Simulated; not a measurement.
All numbers below come from DFT PBE, scalar-relativistic, plane waves, PAW. All cells share a 420 eV cutoff and Γ-centred k meshes spaced at most about 0.3 Å⁻¹ (2π included). No spin polarisation.

All energies are static (0 K, no zero-point motion).

Compare these two cells of Hf₂ZrSe₆, each relaxed at this level.

A.

```
CELL_PARAMETERS angstrom
3.78137 0.00000 0.00000
-1.89069 3.27477 0.00000
0.00000 0.00000 20.99005
ATOMIC_POSITIONS crystal
Zr 0.00000 0.00000 0.00000
Hf 0.00000 0.00000 0.33210
Hf 0.00000 0.00000 0.66790
Se 0.66667 0.33333 0.25718
Se 0.66667 0.33333 0.59299
Se 0.66667 0.33333 0.92421
Se 0.33333 0.66667 0.07580
Se 0.33333 0.66667 0.40701
Se 0.33333 0.66667 0.74282
```

B.

```
CELL_PARAMETERS angstrom
6.54987 0.00000 0.00000
-3.27494 5.67236 0.00000
0.00000 0.00000 6.99405
ATOMIC_POSITIONS crystal
Zr 0.00000 0.00000 0.00000
Hf 0.66667 0.33333 0.00000
Hf 0.33333 0.66667 0.00000
Se 0.33556 0.33556 0.77439
Se 0.00000 0.66444 0.77439
Se 0.66444 0.00000 0.77439
Se 0.00000 0.33556 0.22561
Se 0.66444 0.66444 0.22561
Se 0.33556 0.00000 0.22561
```

Question: Which placement of the atoms is lower in energy, and by how much?

Answer: They are level within the accuracy (under 1 meV/atom apart). The two share one framework of sites and differ in which element sits where. A has Zr and Hf ordered on cadmium iodide sites, space group P-3m1 (No. 164), 28.9 Å³/atom and a gap of 0.43 eV on its mesh; B has Zr and Hf ordered on cadmium iodide sites, space group P-31m (No. 162), 28.9 Å³/atom and a gap of 0.50 eV. Counting Se atoms around Hf and Zr (those within 1.25 times the shortest such distance or 1.15 times the sum of covalent radii, 1.27 where that leaves under three), A and B both have Hf 6, Zr 6. In A, Zr is surrounded by 6 Se at 2.70 Å; Hf has 6 Se at 2.69 Å; Se on its first site has 3 Hf at 2.69 Å; 2 more sites not described. In B, Zr has 6 Se at 2.71 Å and 6 Hf at 3.78 Å; Hf is surrounded by 6 Se at 2.69 Å, 3 Zr at 3.78 Å and 3 Hf at 3.78 Å; around Se lie 2 Hf at 2.69 Å and 1 Zr at 2.71 Å. Both come from invented guesses.

Weakly bound directions are ill-defined at this level, which has no dispersion term (P-3m1, P-31m), and this can change margins and order among such cells. Spin–orbit coupling, which can matter for Hf, is left out. Kohn–Sham gaps at this level usually fall short of measured ones. Cells relaxed within their symmetry can be saddle points.
